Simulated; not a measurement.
# How an unstable Sc2Ge structure lowers its energy

Method: DFT PBE, scalar-relativistic, plane waves, PAW. All cells share a 420 eV cutoff and Γ-centred k meshes spaced at most 0.3 Å⁻¹ (0.19 for metals, 2π included).

The start was the cuprite type (Pn-3m, No. 224), relaxed within its symmetry. A cell of 6 atoms (1 times the primitive one) was then disturbed at random, relaxed without symmetry and relaxed once more on a fine mesh. The k mesh leaves about 4 meV/atom of noise in metals.

Before:

```cif
data_structure
_symmetry_space_group_name_H-M 'Pn-3m:1'
_symmetry_Int_Tables_number 224
_cell_length_a 5.8098
_cell_length_b 5.8098
_cell_length_c 5.8098
_cell_angle_alpha 90.000
_cell_angle_beta 90.000
_cell_angle_gamma 90.000
_cell_volume 196.10
loop_
_atom_site_label
_atom_site_type_symbol
_atom_site_symmetry_multiplicity
_atom_site_Wyckoff_symbol
_atom_site_fract_x
_atom_site_fract_y
_atom_site_fract_z
_atom_site_occupancy
Sc1 Sc 4 b 0.25000 0.25000 0.25000 1
Ge1 Ge 2 a 0.00000 0.00000 0.00000 1
```

After:

Space group Pmn2_1 (No. 31). a = 4.157 Å, b = 6.455 Å, c = 5.263 Å, α = 90.00°, β = 90.00°, γ = 90.00°
```csv
atom,site,symmetry,x,y,z
Sc,2a,m..,0.0000,0.5704,0.1409
Sc,2a,m..,0.5000,0.9315,0.4233
Ge,2a,m..,0.5000,0.7893,0.9358
```

Task: Is this a distortion of the same structure or a reconstruction, and what lowers the energy?

Result: A reconstruction, from Pn-3m (No. 224) to Pmn2_1 (No. 31). Sc–Sc bonds form, at 3.41 Å where the closest pair was 4.11 Å apart; each Ge has on average 7 Sc contacts in place of 4, longer on average (2.52 → 2.76 Å).

Task: What does it gain?

Result: 946 meV/atom, with the volume going from 32.68 to 23.54 Å³/atom. Against the elements the energy goes from 0.49 to -0.46 eV/atom.

Cost: 4 runs of about 17 core-minutes in all, on Arm Neoverse V2 (shared hosts).